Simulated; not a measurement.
Theory: DFT PBE, scalar-relativistic, plane waves, PAW. Cutoff 420 eV, Γ-centred meshes of about 0.25 Å⁻¹ or finer for metals and 0.3 Å⁻¹ for insulators (2π included), Gaussian smearing. No spin polarisation.

Relaxed forms of SnO₂:

Cell 1.

```
CELL_PARAMETERS angstrom
1.61673 0.93342 4.94089
-1.61673 0.93342 4.94089
0.00000 -1.86684 4.94089
ATOMIC_POSITIONS crystal
Sn 0.00000 0.00000 0.00000
O 0.26538 0.26538 0.26538
O 0.73462 0.73462 0.73462
```

Cell 2.

```
CELL_PARAMETERS angstrom
4.82734 0.00000 0.00000
0.00000 4.82734 0.00000
0.00000 0.00000 3.23804
ATOMIC_POSITIONS crystal
Sn 0.50000 0.50000 0.50000
Sn 0.00000 0.00000 0.00000
O 0.19347 0.19347 0.50000
O 0.30653 0.69347 0.00000
O 0.80653 0.80653 0.50000
O 0.69347 0.30653 0.00000
```

Problem. How do gap and energy differ between these forms?

Solution. Gaps on the mesh: 2.03 eV for cell 1, 0.68 eV for cell 2. Lowest in energy is cell 2; cell 1 lies 149 meV/atom higher. The widest gap doesn't belong to the lowest form. Counting O atoms around Sn (those within 1.25 times the shortest such distance or 1.15 times the sum of covalent radii): cell 1 (cadmium chloride type, R-3m, 14.9 Å³/atom) has Sn 6; cell 2 (rutile type, P4_2/mnm, 12.6 Å³/atom) has Sn 6.

Gaps are read on each cell's k mesh and can be smaller between its points; Kohn–Sham gaps at this level usually fall short of measured ones. No dispersion correction is applied, so the spacing and binding between layers, chains or molecules are poorly described (R-3m), and this can change margins and order among such cells. With atoms moved at random, cell 2 came back. Cell 1 had no clear such test and can be a saddle point. Some structure types and database cells were kept out of the candidates from the start, so a known form may be missing.

Wall-clock times, where recorded: PBE cell relaxation (2 runs, 3 to 6 atoms), 22 s to 3.3 min each on one thread; PBE phonon run, 6.2 min on 3 threads. They ran on Arm Neoverse V1. Launch command of the longest: `dft run input.yaml --threads 3 --pin off --max-ram 7680MiB --backend cpu --events-out ev --progress --plain --runs-dir out`. Each time covers all that its run computed. The hosts were shared, and the program was a development build.
